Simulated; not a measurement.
Computed with DFT PBE, scalar-relativistic, plane waves, PAW. Settings: cutoff 420 eV, Γ-centred meshes spaced at most about 0.3 Å⁻¹ (2π included), Gaussian smearing. No spin polarisation.

Each guess is relaxed in cell and atoms at zero pressure, on a coarse mesh first where it starts far from rest and then on a converged one. The steps can't lower the symmetry of the start, but it can rise. Energies are static (0 K, no zero-point motion).

Two unrelaxed guesses for Al₂B₃P₅:

Guess 1.

Space group C2 (No. 5). a = 11.140 Å, b = 4.982 Å, c = 7.877 Å, α = 90.00°, β = 135.00°, γ = 90.00°
| atom | site | symmetry | x | y | z |
| --- | --- | --- | --- | --- | --- |
| Al | 4c | 1 | 0.1000 | 0.3000 | 0.9000 |
| B | 4c | 1 | 0.3000 | 0.3000 | 0.7000 |
| B | 2b | 2 | 0.0000 | 0.8000 | 0.5000 |
| P | 4c | 1 | 0.2000 | 0.0500 | 0.8000 |
| P | 2a | 2 | 0.0000 | 0.0500 | 0.0000 |
| P | 4c | 1 | 0.1000 | 0.5500 | 0.4000 |

Guess 2.

Space group I-4m2 (No. 119). a = 3.523 Å, b = 3.523 Å, c = 24.910 Å, α = 90.00°, β = 90.00°, γ = 90.00°
| atom | site | symmetry | x | y | z |
| --- | --- | --- | --- | --- | --- |
| Al | 4e | 2mm. | 0.5000 | 0.5000 | 0.4000 |
| B | 2b | -4m2 | 0.5000 | 0.5000 | 0.0000 |
| B | 4e | 2mm. | 0.5000 | 0.5000 | 0.2000 |
| P | 4f | 2mm. | 0.5000 | 0.0000 | 0.4500 |
| P | 4f | 2mm. | 0.0000 | 0.5000 | 0.1500 |
| P | 2d | -4m2 | 0.5000 | 0.0000 | 0.2500 |

Question: Where do they end, and which end is lower?

Answer: Guess 1 ends lower, by 58 meV/atom. Guess 1: C2 at 15.5 Å³/atom → C2 at 15.0 Å³/atom; Guess 2: I-4m2 at 15.5 Å³/atom → I-4m2 at 15.1 Å³/atom. Counting P atoms around Al and B (those within 1.25 times the shortest such distance or 1.15 times the sum of covalent radii, 1.27 where that leaves under three), the end of guess 1 and the end of guess 2 both have Al 4, B 4. End of guess 1. Conventional cell: a = 10.817 Å, b = 4.959 Å, c = 7.689 Å, β = 133.4°. Around Al lie 4 P at 2.33–2.35 Å; around B on a site of symmetry 1 lie 4 P at 2.00–2.04 Å; around P on a site of symmetry 1 lie 2 B at 2.00 Å and 2 Al at 2.33–2.34 Å; 3 more sites not described. End of guess 2. Conventional cell: a = 3.434 Å, c = 25.584 Å. Around Al lie 4 P at 2.31–2.32 Å; around B on a site of symmetry -4m2 lie 4 P at 2.04 Å; around P on a site of symmetry 2mm lie 2 B at 2.04 Å and 2 Al at 2.32 Å; 3 more sites not described.

Cells without such a test can be saddle points. Shaken at random and relaxed again, the end of guess 2 came back.
